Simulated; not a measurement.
Consider a crystal of Si2Bi2Te in space group P-6m2 (No. 187), with Si on 1d and 1b; Bi on 1f and 1c; Te on 1a.

All numbers below come from DFT PBE, scalar-relativistic, plane waves, PAW. Cutoff 420 eV, Γ-centred mesh, Gaussian smearing, no spin polarisation.

Formation energies are uncorrected and refer to the elements' standard structures at the same level.

Task: Give the relaxed lattice parameters and positions.

Result:

Space group P-6m2 (No. 187). a = 5.278 Å, b = 5.278 Å, c = 5.797 Å, α = 90.00°, β = 90.00°, γ = 120.00°
| atom | site | symmetry | x | y | z |
| --- | --- | --- | --- | --- | --- |
| Si | 1d | -6m2 | 0.3333 | 0.6667 | 0.5000 |
| Si | 1b | -6m2 | 0.0000 | 0.0000 | 0.5000 |
| Bi | 1f | -6m2 | 0.6667 | 0.3333 | 0.5000 |
| Bi | 1c | -6m2 | 0.3333 | 0.6667 | 0.0000 |
| Te | 1a | -6m2 | 0.0000 | 0.0000 | 0.0000 |

Si on its first site is surrounded by 5 Bi at 2.90–3.05 Å and 3 Si at 3.05 Å; Si on its second site is surrounded by 2 Te at 2.90 Å, 3 Bi at 3.05 Å and 3 Si at 3.05 Å; around Bi on its first site lie 6 Si at 3.05 Å; Te is surrounded by 2 Si at 2.90 Å and 3 Bi at 3.05 Å; 1 more site not described. Another local minimum with the same sites may exist.

Task: And its energy and gap?

Result: The formation energy is +0.45 eV/atom. The gap on the 12×12×8 mesh of the 5-atom cell is 0 eV (a metal). A positive value: parting into the elements would lower its energy.

The last run used Gaussian smearing of 0.10 eV. Spin–orbit coupling, which can matter for Bi and Te, is left out. The reference form of Te is held partly by dispersion forces, which this level lacks. A structure relaxed within its symmetry needn't be a true minimum. Another cell of Si2Bi2Te relaxed alike, in P-3m1, lies 213 meV/atom lower, so this cell isn't the stable form at this level.

Wall-clock times with 5 atoms in the input, where recorded: PBE single point, 7.7 s; PBE cell relaxation (5 runs), 74 s to 4.1 min each. They ran on one thread of Intel Xeon at 2.5 GHz (Skylake/Cascade Lake). Launch command: `dft run input.yaml --threads 1 --pin off --max-ram 2560MiB --backend cpu --events-out ev --progress --plain --runs-dir out`. Each time covers all that its run computed. The hosts were shared, so the times are rough. The program was a development build.
